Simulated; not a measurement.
# ZrO2 at a changed volume: Zr-91 nuclear quadrupole resonance

Cell: an entry of the Crystallography Open Database (COD), relaxed with PBE at fixed cell and then changed (volume scaled by 1.04, ions relaxed).

Space group Pca2_1 (No. 29); a = 5.3292, b = 5.1347, c = 5.1438 Å.

```
site  Wyckoff  site symmetry       x       y       z
  Zr       4a              1  0.9700  0.7351  0.7487
  O5       4a              1  0.6372  0.9375  0.8981
  O9       4a              1  0.7768  0.4678  0.9972
```

One atom of each set is listed.

Method: Kohn–Sham DFT, PBE, plane waves and PAW, scalar-relativistic, 420 eV cutoff, Γ-centred 6×6×6 k-points, Fermi–Dirac smearing 0.02 eV.

Zr-91: I = 5/2, Q = -176.0 mb (year-2017 value). Static lattice, zero field.

Question: Predict the zero-field Zr-91 lines of each site.

Answer: For I = 5/2 and η = 0 the lines are 3|C_Q|/20 and twice that; η pulls their ratio below 2.

```json
{"site": "Zr", "atoms": "4", "V_zz (10²¹ V/m²)": "-4.60", "C_Q (MHz)": "19.6", "η": "0.67", "line frequencies (MHz)": "4.13, 5.47"}
```

Without spin–orbit coupling (the program notes it for Zr) the gradients can shift by some per cent, and by up to a factor of two, as the program warns.

The relaxation (6 steps) took 15 s of wall time (56 s of CPU time) and 0.91 GiB at its peak, on 4 threads of AMD EPYC 9R45 (Zen 5) (x86_64; 16 cores open to the job, memory cap 8.0 GiB, no GPU), a shared host with a load of 0.2 a core.
